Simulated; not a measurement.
# Iridium, diamond under r²SCAN: from relaxation to bulk modulus

What does r²SCAN give for iridium in the diamond structure? We relax it, solve it on a dense k-mesh, then scale the cell to 7 volumes from 88 to 112 % of the relaxed one and try a fit of the equation of state. The start is ferromagnetic. The k-meshes are 10×10×10 for the relaxation; 16×16×16 for the dense run; 16×16×16 for the volumes.

This is Ir in the diamond structure; at room conditions it is fcc.

Program: an electronic-structure code. Level of theory: DFT r2SCAN, plane waves (500 eV) with PAW, scalar-relativistic; PBE-made PAW files. These are calculated values, not measurements.

**1. Starting point**

Symmetry: Fd-3m, No. 227, cubic system. Conventional cell: a = 5.346 Å, b = 5.346 Å, c = 5.346 Å, α = 90.00°, β = 90.00°, γ = 90.00°. Around Ir (site symmetry -43m) lie 4 Ir at 2.32 Å.

Coordinates:

```
CELL_PARAMETERS angstrom
0.00000 2.67314 2.67314
2.67314 0.00000 2.67314
2.67314 2.67314 0.00000
ATOMIC_POSITIONS crystal
Ir 0.12500 0.12500 0.12500
Ir 0.87500 0.87500 0.87500
```

The atoms start with moments of +1 ×2 μB.

**2. Relaxation of the cell**

File input.yaml:

```yaml
crystal:
  lattice:
    - [0.0, 2.6731374252, 2.6731374252]
    - [2.6731374252, 0.0, 2.6731374252]
    - [2.6731374252, 2.6731374252, 0.0]
  atoms:
    - { symbol: Ir, position: [0.125, 0.125, 0.125], spin: 1.0 }
    - { symbol: Ir, position: [0.875, 0.875, 0.875], spin: 1.0 }
hamiltonian:
  xc: r2scan
  pseudopotentials:
    kind: paw
    paw:
      Ir: "pseudopotentials/Ir.paw"
basis:
  ecutwfc: 500
  fft_grid_basis: typed
kpoints:
  mp_grid: { grid: [10, 10, 10], shift: [0, 0, 0] }
magnetization:
  spin_polarized: true
scf:
  occupations: { method: fermi_dirac, width: 0.05 }
relax:
  max_steps: 60
  f_tol: 0.01
  cell: {}
```

Log:

```text
Warning: RAYON_NUM_THREADS=2 ignored (pool sized by the plan → 2); use --threads N
Engine: dft, x86_64-unknown-linux-gnu
Pseudopotentials: kind: paw
Pseudopotential: Ir, paw, valence charge 17, recommended cutoff 500 eV (meta_gga), <dir>
Functional definition: r2SCAN
  parameter k0 = 0.174
  parameter k1 = 0.065
  parameter a1 = 4.9479
  exchange = r2scan_x(k0 = k0, k1 = k1, a1 = a1)
  correlation = r2scan_c
Crystal: 2 atoms, lattice volume = 38.203 Å³
Basis set: ecut = 500 eV, 941 PW (Γ), exchange–correlation on 120×120×120 points (64 copies of the dense FFT grid, shifted against one another)
Bands: 22, of which v1, the nominal top of the filled ones, is band 17 counted from 1 (16 counted from 0)
Symmetry: 48 space group operations
Space group: Fd-3m (ITA 227), of the structure as read, at distance tolerance 3.4e-5 Å
Magnetic group: BNS 227.128 (UNI 1630), of the structure as read, at distance tolerance 3.4e-5 Å
k-points: 47 of 1000
Non-local potential: Ir, projectors of the file, l = 0: 3, l = 1: 2, l = 2: 2, l = 3: 1
PAW form: soft (Blöchl's): semilocal exchange-correlation on the pseudo side does not see the compensation charge
PAW frozen core: Ir, regenerated for the run's functional (the file was generated under x = pbe(κ = 0.804, μ = 0.2195149727645171), c = pbe(β = 0.06672455060314922))
PAW one-centre angular grid: Ir, 590 points (default); XC on 160 Gauss nodes
Initial density: superposition of atomic densities (chi_scale 0.1, normalization cell)
Starting moments: Σ|m| = 2 μB on 2 of 2 sites
Initial wavefunctions: pseudopotential atomic-orbital guess
Functional: x = r2scan, c = r2scan; τ floored in thin density (d = 2e-4 eV/Å³)
iter 1 solved again at ethr=1.16e-3 eV; its pass at ethr=3.10e-3 eV (dr2=3.95e-1 eV) is discarded
SCF iter   1: F=—  HF=-23894.038007 eV  |F-HF|=—  |Δ(HF+E_count)|=         —  Δρ=3.57e-2 (↑3.57e-2 ↓3.18e-2)  dr2=4.28e-1  dr2_τ=4.81e-2  dr2_m=2.01e-1  M=0.787 μB ∫|m|=0.804 μB  β_m=0.49  ethr=1.16e-3  ⟨swp⟩=2.1  Hψ=12931  notcnv=0
Mixer restart at iter 1: flushing history
preconditioner: auto → Kerker (q_TF=auto, 2.676 Å⁻¹)  [metal: Δε(μ)=0.005 eV  Ē_g=8.620 eV  σ=0.050 eV  W_gap=0.02  n_scr=14 (ndim 8)  ℏωp=25.5 eV  f_vac=0.000  D(μ)=1.81/eV (n_scr^D=14)]
spin=Collinear: Kerker preconditioning applied to the charge; magnetization (m = ρ↑ − ρ↓) channel mixes plain (no charge-response kernel on spin).
SCF iter   2: F=—  HF=-23894.116620 eV  |F-HF|=—  |Δ(HF+E_count)|=   7.86e-2  Δρ=2.25e-2 (↑2.25e-2 ↓2.23e-2)  dr2=2.42e-1  dr2_τ=7.41e-3  dr2_m=7.32e-2  M=0.683 μB ∫|m|=0.688 μB  β_m=0.83  ethr=1.16e-3  ⟨swp⟩=2.6  Hψ=3643  notcnv=0  defer=10  κ⁻¹=1.0e0(r=1)
SCF iter   3: F=—  HF=-23895.034988 eV  |F-HF|=—  |Δ(HF+E_count)|=         —  Δρ=1.80e-2 (↑1.80e-2 ↓1.74e-2)  dr2=1.12e-1  dr2_τ=1.43e-2  dr2_m=7.13e-2  M=0.076 μB ∫|m|=0.103 μB  β_m=0.34  ethr=7.13e-4  ⟨swp⟩=2.0  Hψ=3102  notcnv=0  defer=20
Mixer restart at iter 3: flushing history
SCF iter   4: F=—  HF=-23895.079070 eV  |F-HF|=—  |Δ(HF+E_count)|=   4.41e-2  Δρ=1.33e-2 (↑1.29e-2 ↓1.33e-2)  dr2=8.34e-2  dr2_τ=1.34e-3  dr2_m=3.56e-2  M=0.059 μB ∫|m|=0.072 μB  β_m=0.37  ethr=3.30e-4  ⟨swp⟩=1.6  Hψ=2236  notcnv=0  defer=21  κ⁻¹=1.0e0(r=1)
SCF iter   5: F=—  HF=-23895.136571 eV  |F-HF|=—  |Δ(HF+E_count)|=   5.75e-2  Δρ=6.01e-3 (↑5.03e-3 ↓6.01e-3)  dr2=4.07e-2  dr2_τ=2.77e-4  dr2_m=3.18e-3  M=0.021 μB ∫|m|=0.028 μB  β_m=0.33  ethr=2.45e-4  ⟨swp⟩=2.5  Hψ=2844  notcnv=0  defer=21  κ⁻¹=1.6e-1(r=2)
SCF iter   6: F=—  HF=-23895.144355 eV  |F-HF|=—  |Δ(HF+E_count)|=   7.78e-3  Δρ=3.39e-3 (↑3.39e-3 ↓1.71e-3)  dr2=1.52e-2  dr2_τ=4.92e-5  dr2_m=7.92e-4  M=-0.009 μB ∫|m|=0.009 μB  β_m=1.00  ethr=1.20e-4  ⟨swp⟩=2.0  Hψ=2808  notcnv=0  defer=21  κ⁻¹=1.7e-2(r=3)
SCF iter   7: F=—  HF=-23895.141316 eV  |F-HF|=—  |Δ(HF+E_count)|=   3.04e-3  Δρ=1.29e-3 (↑1.01e-3 ↓1.29e-3)  dr2=1.15e-3  dr2_τ=4.38e-5  dr2_m=7.87e-5  M=0.001 μB ∫|m|=0.002 μB  β_m=0.30  ethr=4.47e-5  ⟨swp⟩=2.1  Hψ=3494  notcnv=0  defer=21  κ⁻¹=3.6e-4(r=4)
SCF iter   8: F=—  HF=-23895.143197 eV  |F-HF|=—  |Δ(HF+E_count)|=   1.88e-3  Δρ=7.73e-4 (↑6.91e-4 ↓7.73e-4)  dr2=6.29e-4  dr2_τ=1.15e-5  dr2_m=6.59e-6  M=0.003 μB ∫|m|=0.004 μB  β_m=0.30  ethr=3.37e-6  ⟨swp⟩=1.6  Hψ=2435  notcnv=0  defer=21  κ⁻¹=3.5e-4(r=5)
SCF iter   9: F=—  HF=-23895.144122 eV  |F-HF|=—  |Δ(HF+E_count)|=   9.25e-4  Δρ=3.29e-4 (↑3.29e-4 ↓1.91e-4)  dr2=3.78e-5  dr2_τ=2.65e-6  dr2_m=1.01e-5  M=0.003 μB ∫|m|=0.006 μB  β_m=0.71  ethr=1.85e-6  ⟨swp⟩=2.1  Hψ=3252  notcnv=0  defer=21  κ⁻¹=1.1e-4(r=6)
SCF iter  10: F=—  HF=-23895.144146 eV  |F-HF|=—  |Δ(HF+E_count)|=   2.45e-5  Δρ=2.11e-4 (↑2.11e-4 ↓1.50e-4)  dr2=1.59e-5  dr2_τ=6.26e-7  dr2_m=3.63e-6  M=0.002 μB ∫|m|=0.003 μB  β_m=0.30  ethr=1.11e-7  ⟨swp⟩=2.4  Hψ=3231  notcnv=0  defer=21  κ⁻¹=5.4e-5(r=7)
SCF iter  11: F=—  HF=-23895.144160 eV  |F-HF|=—  |Δ(HF+E_count)|=   1.42e-5  Δρ=1.03e-4 (↑4.22e-5 ↓1.03e-4)  dr2=2.75e-6  dr2_τ=2.39e-7  dr2_m=1.13e-6  M=-0.001 μB ∫|m|=0.001 μB  β_m=0.88  ethr=4.67e-8  ⟨swp⟩=2.0  Hψ=3571  notcnv=0  defer=21  κ⁻¹=9.7e-6(r=8)
SCF iter  12: F=—  HF=-23895.144160 eV  |F-HF|=—  |Δ(HF+E_count)|=   1.31e-7  Δρ=3.29e-5 (↑1.99e-5 ↓3.29e-5)  dr2=3.93e-7  dr2_τ=1.80e-8  dr2_m=9.27e-8  M=-0.001 μB ∫|m|=0.001 μB  β_m=0.30  ethr=8.09e-9  ⟨swp⟩=2.3  Hψ=3096  notcnv=0  defer=21  κ⁻¹=1.2e-5(r=8)
SCF iter  13: F=—  HF=-23895.144161 eV  |F-HF|=—  |Δ(HF+E_count)|=   2.49e-7  Δρ=1.34e-5 (↑1.34e-5 ↓1.20e-5)  dr2=4.19e-8  dr2_τ=5.31e-9  dr2_m=2.81e-8  M=-0.000 μB ∫|m|=0.001 μB  β_m=0.49  ethr=1.16e-9  ⟨swp⟩=2.6  Hψ=3621  notcnv=0  defer=21  κ⁻¹=3.0e-7(r=8)
SCF iter  14: F=—  HF=-23895.144161 eV  |F-HF|=—  |Δ(HF+E_count)|=   2.07e-7  Δρ=6.29e-6 (↑5.38e-6 ↓6.29e-6)  dr2=1.28e-8  dr2_τ=8.65e-10  dr2_m=4.29e-9  M=-0.000 μB ∫|m|=0.000 μB  β_m=0.30  ethr=1.23e-10  ⟨swp⟩=2.0  Hψ=3667  notcnv=0  defer=21  κ⁻¹=5.2e-7(r=8)
SCF iter  15: F=—  HF=-23895.144161 eV  |F-HF|=—  |Δ(HF+E_count)|=   1.41e-7  Δρ=3.28e-6 (↑2.32e-6 ↓3.28e-6)  dr2=1.48e-9  dr2_τ=1.71e-10  dr2_m=1.73e-9  M=0.000 μB ∫|m|=0.000 μB  β_m=0.30  ethr=3.76e-11  ⟨swp⟩=2.0  Hψ=3674  notcnv=0  defer=21  κ⁻¹=1.1e-6(r=8)
SCF iter  16: F=—  HF=-23895.144161 eV  |F-HF|=—  |Δ(HF+E_count)|=   4.29e-9  Δρ=1.36e-6 (↑1.31e-6 ↓1.36e-6)  dr2=1.62e-10  dr2_τ=1.42e-11  dr2_m=5.46e-10  M=-0.000 μB ∫|m|=0.000 μB  β_m=0.44  ethr=4.36e-12  ⟨swp⟩=2.0  Hψ=3629  notcnv=0  defer=21  κ⁻¹=6.0e-7(r=8)
SCF iter  17: F=—  HF=-23895.144161 eV  |F-HF|=—  |Δ(HF+E_count)|=   2.26e-9  Δρ=4.87e-7 (↑4.87e-7 ↓4.02e-7)  dr2=3.03e-11  dr2_τ=3.37e-12  dr2_m=4.95e-11  M=-0.000 μB ∫|m|=0.000 μB  β_m=0.30  ethr=1.00e-12  ⟨swp⟩=2.0  Hψ=3664  notcnv=0  defer=21  κ⁻¹=2.2e-6(r=8)
SCF iter  18: F=-23895.144161 eV  HF=-23895.144161 eV  |F-HF|=1.02e-10  |Δ(HF+E_count)|=  1.56e-10  Δρ=3.29e-7 (↑3.29e-7 ↓2.47e-7)  dr2=2.41e-11  dr2_τ=2.43e-12  dr2_m=1.53e-11  M=-0.000 μB ∫|m|=0.000 μB  ethr=1.00e-12  ⟨swp⟩=1.0  Hψ=4512  notcnv=0
WARN: the starting moments were not kept: the SCF closed with an absolute magnetisation of 8.9e-6 μB, where they sum to 2 μB in size (2 sites). That is at most 0.1 of that sum. Measured as dr2_m measures the in/out step, that magnetisation stands 1.3e-11 eV from none, at or under the dr2_threshold of 1.0e-7 eV: it is no larger than a step whose dr2_m would equal this threshold. The system may hold no moment; this SCF shows only that its start led to no more than that. To try another start: raise the starting moments (crystal.atoms[].spin, magnetization.per_species, magnetization.initial_magnetization, or on a non-collinear deck that types none of these the spinor_matrix: blocks that start its atoms; where the total moment is fixed, keep their sum and leave initial_magnetization as it is; typed ones take the place of any that the run laid by itself, positive ones on a crystal's lanthanoids without a Hubbard term where scf.initial_density.shell_occupations: [] is typed) or, if the notice of its spin-set hold's release reads "site moments contracting" or "site moments show no strong build", lengthen the hold (scf.mixing.spin_hold: { on: { confirm: 4 } }). Each may lead to a state that holds a moment. A second SCF, from the converged charge density, with the starting moments and any scf.initial_density.shell_occupations laid on it anew, would have followed, and was not run: the deck does not ask for one (magnetization.retry_lost_moments is false, the default). To let it run, set magnetization.retry_lost_moments: true and run the deck again, where that key's refused combinations let it; where memory then withholds it, that run's warning says so.
SCF 1 converged in 18 iterations: F = -23895.144161 eV  dr2 = 2.41e-11
relax step   1: F+E_penalty+E_count = -23895.14416093 eV  Δ(F+E_penalty+E_count) = +0.000e0 eV  max|allowed force component| = 9.252e-18 eV/Å  Δτ_max = 0.0000 Å  P = +25.543 GPa  Ω = 38.203 Å³  (18 SCF iters, dr2 threshold 1.00e-7 eV, accepted)
[... 30 lines left out ...]
relax step   2: F+E_penalty+E_count = -23895.38024636 eV  Δ(F+E_penalty+E_count) = -2.361e-1 eV  max|allowed force component| = 3.469e-17 eV/Å  Δτ_max = 0.0000 Å  P = -7.923 GPa  Ω = 44.067 Å³  energy of the carried Pulay correction = -3.522e-3 eV  (19 SCF iters, dr2 threshold 2.00e-7 eV, accepted)
[... 19 lines left out ...]
relax step   3: F+E_penalty+E_count = -23895.42796954 eV  Δ(F+E_penalty+E_count) = -4.772e-2 eV  max|allowed force component| = 3.354e-17 eV/Å  Δτ_max = 0.0000 Å  P = -1.567 GPa  Ω = 42.522 Å³  energy of the carried Pulay correction = -2.644e-3 eV  (13 SCF iters, dr2 threshold 2.00e-7 eV, accepted)
[... 17 lines left out ...]
relax step   4: F+E_penalty+E_count = -23895.42981318 eV  Δ(F+E_penalty+E_count) = -1.844e-3 eV  max|allowed force component| = 3.296e-17 eV/Å  Δτ_max = 0.0000 Å  P = -0.014 GPa  Ω = 42.190 Å³  energy of the carried Pulay correction = -2.450e-3 eV  (12 SCF iters, dr2 threshold 2.00e-7 eV, accepted)
[... 16 lines left out ...]
relax step   5: F+E_penalty+E_count = -23895.43269477 eV  Δ(F+E_penalty+E_count) = -2.882e-3 eV  max|allowed force component| = 3.701e-17 eV/Å  Δτ_max = 0.0000 Å  P = +0.015 GPa  Ω = 42.190 Å³  stress off target by 1.51e-2 GPa  SCF on the basis re-selected at this cell (its energy is not comparable with the rows above)  (11 SCF iters)
basis re-selected at this cell: Δ(F+E_penalty+E_count) = -2.882e-3 eV, ΔP = +0.029 GPa vs the last step (what re-selecting the basis moved, of the pressure what is left beyond the Pulay correction that the steps carried, after the strain that the cell walked since its last selection, with what the two solves' SCF thresholds leave and, on support functions, any second-order correction that the steps lacked; it is no measure of the basis error at this ecutwfc). This SCF's stress stands 1.51e-2 GPa from its target on what of the cell is left free (relax.cell.stress_tol is 5.00e-2 GPa) and its largest allowed force component is 3.70e-17 eV/Å (relax.f_tol is 1.00e-2 eV/Å): within both
SCF converged after 11 iterations
Stability not checked: this state was not tested for a lower state beside it, because the mixer in use, unlike msr1, does not test its closes by its own steps (another_mixer; see scf.mixing.algorithm and scf.lower_state_search)
Magnetization: -0.0000 μB (17.0000 up, 17.0000 down)
Absolute magnetization: 0.0000 μB (∫|ρ↑−ρ↓|, with the PAW one-centre terms)
Spin contamination: 0.0000 ħ² per cell (⟨S²⟩ above its minimum at these occupations)
Per-site moments (μB) at R_I (Å): [(-1.0692346089792184e-8, 0.9870682611964332), (-1.0692346257785107e-8, 0.9870682611964332)]
Free energy (F): -23895.432695 eV
Harris-Foulkes:  -23895.432695 eV  (|F-HF|=1.09e-11)
Internal energy: -23895.412883 eV  (E = F + TS)
E sigma→0 (E₀):  -23895.422789 eV
Entropy (-TS):   -0.019812 eV (-9.906 meV/atom)
Fermi energy:    15.692033 eV
--- Per-component energies (eV) ---
  E_band       = -536.385270
  E_kinetic    = 1240.345418
  E_local      = -3618.329787  (includes V_loc(G=0)·N_el)
  E_nonlocal   = 151.402882
  E_hartree    = 1395.487992
  E_xc         = -506.985217
  E_vxc        = -661.336993  (∫ρ·V_xc dr)
  E_paw        = -18500.141905  (= ΣΔE_a)
  E_vpaw       = -480.688608  (= ΣTr[D̂ρ^β])
  E_aug_tail   = -0.000032  (compensation charges beyond the density's cutoff)
  E_vtau       = 41.246019  (kinetic-family band-sum trace: ∫τ·v_τ [+ j·A + Jᵃ·Aᵃ] dr)
  E_ewald      = -4056.558447
  E_core_change = -0.633787  (= ΣΔE_core)
  E_smearing   = -0.019812  (= −TS)
  E_closure    = -0.000000  (closes the sum)
  Σ components = -23895.432695   (vs F -23895.432695, Δ=0.00e0)
--- Forces (eV/Å), atoms counted from 1 ---
  atom   1  Ir    -0.00000000    -0.00000000    -0.00000000
  atom   2  Ir     0.00000000     0.00000000     0.00000000
  max |Σ_I F_I| component: 9.25e-18 eV/Å
--- Stress (GPa, compression-positive) ---
        0.015123      -0.000000      -0.000000
       -0.000000       0.015123       0.000000
       -0.000000      -0.000000       0.015123
  P = ⅓ Tr σ = 0.0151 GPa (0.151 kbar)
--- Relaxed structure (4 steps of the walk, 4 accepted, 1 SCFs on fresh bases) ---
  F+E_penalty+E_count = -23895.43269477 eV   max|allowed force component| = 3.701e-17 eV/Å   (the final SCF, on the basis selected at the relaxed cell)
  cell:  # Å, volume = 42.1898 Å³
    - [-1.96410669433187e-33, 2.7630745518074984, 2.7630745518074984]
    - [2.7630745518074984, -1.6321113482602203e-33, 2.7630745518074984]
    - [2.7630745518074984, 2.7630745518074984, -8.041133989413353e-35]
  atoms:
    - { symbol: Ir, position: [0.125, 0.125, 0.125] }
    - { symbol: Ir, position: [0.875, 0.875, 0.875] }
```

It took 33 s on 2 threads of an x86-64 CPU, shared host; peak memory 0.58 GiB.

The steps of the relaxation:

```csv
step,energy change (meV/atom),largest force (eV/Å),pressure (GPa),volume (Å³/atom)
1,0.00,0.0000,25.54,19.101
2,-118.04,0.0000,-7.92,22.033
3,-141.90,0.0000,-1.57,21.261
4,-142.83,0.0000,-0.01,21.095
5,-144.27,0.0000,0.02,21.095
```

Steps that repeat a cell are solved on a basis chosen anew, so their changes of energy are no gain of the relaxation.

Changes in the cell that was computed:

|  | before | after | change |
| --- | --- | --- | --- |
| a (Å) | 3.780 | 3.908 | +3.4 % |
| b (Å) | 3.780 | 3.908 | +3.4 % |
| c (Å) | 3.780 | 3.908 | +3.4 % |
| volume (Å³/atom) | 19.101 | 21.095 | +10.4 % |
| shortest distance (Å) | 2.315 | 2.393 | +3.4 % |
| space group (spins left aside) | Fd-3m | Fd-3m | same |

**3. The energy on a finer k-mesh**

File input.yaml:

```yaml
crystal:
  lattice:
    - [0.0, 2.7630745518, 2.7630745518]
    - [2.7630745518, 0.0, 2.7630745518]
    - [2.7630745518, 2.7630745518, 0.0]
  atoms:
    - { symbol: Ir, position: [0.125, 0.125, 0.125], spin: 1.0 }
    - { symbol: Ir, position: [0.875, 0.875, 0.875], spin: 1.0 }
hamiltonian:
  xc: r2scan
  pseudopotentials:
    kind: paw
    paw:
      Ir: "pseudopotentials/Ir.paw"
basis:
  ecutwfc: 500
  fft_grid_basis: typed
kpoints:
  mp_grid: { grid: [16, 16, 16], shift: [0, 0, 0] }
magnetization:
  spin_polarized: true
scf:
  occupations: { method: fermi_dirac, width: 0.05 }
```

Log, shortened:

```text
Warning: RAYON_NUM_THREADS=2 ignored (pool sized by the plan → 2); use --threads N
[...]
[... 3 set-up lines as earlier in the session ...]
[...]
Crystal: 2 atoms, lattice volume = 42.190 Å³
Basis set: ecut = 500 eV, 1067 PW (Γ), exchange–correlation on 120×120×120 points (64 copies of the dense FFT grid, shifted against one another)
Bands: 22, of which v1, the nominal top of the filled ones, is band 17 counted from 1 (16 counted from 0)
[... 1 set-up line as earlier in the session ...]
Space group: Fd-3m (ITA 227), of the structure as read, at distance tolerance 3.5e-5 Å
Magnetic group: BNS 227.128 (UNI 1630), of the structure as read, at distance tolerance 3.5e-5 Å
k-points: 145 of 4096
[...]
Starting moments: Σ|m| = 2 μB on 2 of 2 sites
[...]
SCF iter  16: F=-23895.434449 eV  HF=-23895.434449 eV  |F-HF|=1.78e-10  |Δ(HF+E_count)|=   1.48e-9  Δρ=4.23e-7 (↑4.10e-7 ↓4.23e-7)  dr2=9.91e-11  dr2_τ=8.10e-12  dr2_m=2.66e-11  M=0.000 μB ∫|m|=0.000 μB  ethr=2.34e-12  ⟨swp⟩=1.0  Hψ=18407  notcnv=0
[...]
WARN: the starting moments were not kept: the SCF closed with an absolute magnetisation of 7.5e-6 μB, where they sum to 2 μB in size (2 sites). That is at most 0.1 of that sum. Measured as dr2_m measures the in/out step, that magnetisation stands 1.0e-11 eV from none, at or under the [...]
this state was not tested for a lower state beside it, because the mixer in use, unlike msr1, does not test its closes by its own steps (another_mixer; see scf.mixing.algorithm and scf.lower_state_search)
SCF converged after 16 iterations
Magnetization: 0.0000 μB (17.0000 up, 17.0000 down)
Absolute magnetization: 0.0000 μB (∫|ρ↑−ρ↓|, with the PAW one-centre terms)
Spin contamination: 0.0000 ħ² per cell (⟨S²⟩ above its minimum at these occupations)
Per-site moments (μB) at R_I (Å): [(2.756534888359191e-6, 0.9870682611937542), (2.75653488874502e-6, 0.9870682611937542)]
Free energy (F): -23895.434449 eV
[...]
E sigma→0 (E₀):  -23895.426803 eV
Entropy (-TS):   -0.015293 eV (-7.647 meV/atom)
Fermi energy:    15.661419 eV
[...]
```

Run time: 20 s. Hardware: 2 threads of an x86-64 CPU, shared host; peak memory 0.67 GiB.

**4. The cell scaled to 88 % of its volume**

input.yaml, as its differences from that of step 3:

```diff
@@ -2,5 +2,5 @@
   lattice:
-    - [0.0, 2.7630745518, 2.7630745518]
-    - [2.7630745518, 0.0, 2.7630745518]
-    - [2.7630745518, 2.7630745518, 0.0]
+    - [0.0, 2.6478100548, 2.6478100548]
+    - [2.6478100548, 0.0, 2.6478100548]
+    - [2.6478100548, 2.6478100548, 0.0]
   atoms:
@@ -23 +23,3 @@
   occupations: { method: fermi_dirac, width: 0.05 }
+output:
+  stress: true
```

Log, shortened:

```text
Warning: RAYON_NUM_THREADS=2 ignored (pool sized by the plan → 2); use --threads N
[...]
[... 3 set-up lines as earlier in the session ...]
[...]
Crystal: 2 atoms, lattice volume = 37.127 Å³
Basis set: ecut = 500 eV, 941 PW (Γ), exchange–correlation on 120×120×120 points (64 copies of the dense FFT grid, shifted against one another)
Bands: 22, of which v1, the nominal top of the filled ones, is band 17 counted from 1 (16 counted from 0)
[... 1 set-up line as earlier in the session ...]
Space group: Fd-3m (ITA 227), of the structure as read, at distance tolerance 3.3e-5 Å
Magnetic group: BNS 227.128 (UNI 1630), of the structure as read, at distance tolerance 3.3e-5 Å
k-points: 145 of 4096
[...]
Starting moments: Σ|m| = 2 μB on 2 of 2 sites
[...]
WARN: the starting moments were not kept: the SCF closed with an absolute magnetisation of 1.6e-6 μB, where they sum to 2 μB in size (2 sites). That is at most 0.1 of that sum. Measured as dr2_m measures the in/out step, that magnetisation stands 4.1e-13 eV from none, at or under the [...]
this state was not tested for a lower state beside it, because the mixer in use, unlike msr1, does not test its closes by its own steps (another_mixer; see scf.mixing.algorithm and scf.lower_state_search)
SCF converged after 17 iterations
Magnetization: 0.0000 μB (17.0000 up, 17.0000 down)
Absolute magnetization: 0.0000 μB (∫|ρ↑−ρ↓|, with the PAW one-centre terms)
Spin contamination: 0.0000 ħ² per cell (⟨S²⟩ above its minimum at these occupations)
Per-site moments (μB) at R_I (Å): [(-4.8043600978958284e-8, 0.945891693389225), (-4.804360089702716e-8, 0.945891693389225)]
Free energy (F): -23894.943497 eV
[...]
E sigma→0 (E₀):  -23894.936983 eV
Entropy (-TS):   -0.013029 eV (-6.515 meV/atom)
Fermi energy:    18.722798 eV
[...]
--- Stress (GPa, compression-positive) ---
       35.309464       0.000000       0.000000
       -0.000000      35.309464      -0.000000
        0.000000       0.000000      35.309464
  P = ⅓ Tr σ = 35.3095 GPa (353.095 kbar)
```

Wall time 21 s (2 threads of an x86-64 CPU, shared host); peak memory 0.69 GiB.

[end of part 1 of 2]

Hardware for the timed runs behind this: 2 threads of Arm Neoverse V2. The machines were shared with other jobs. The program was a development build.
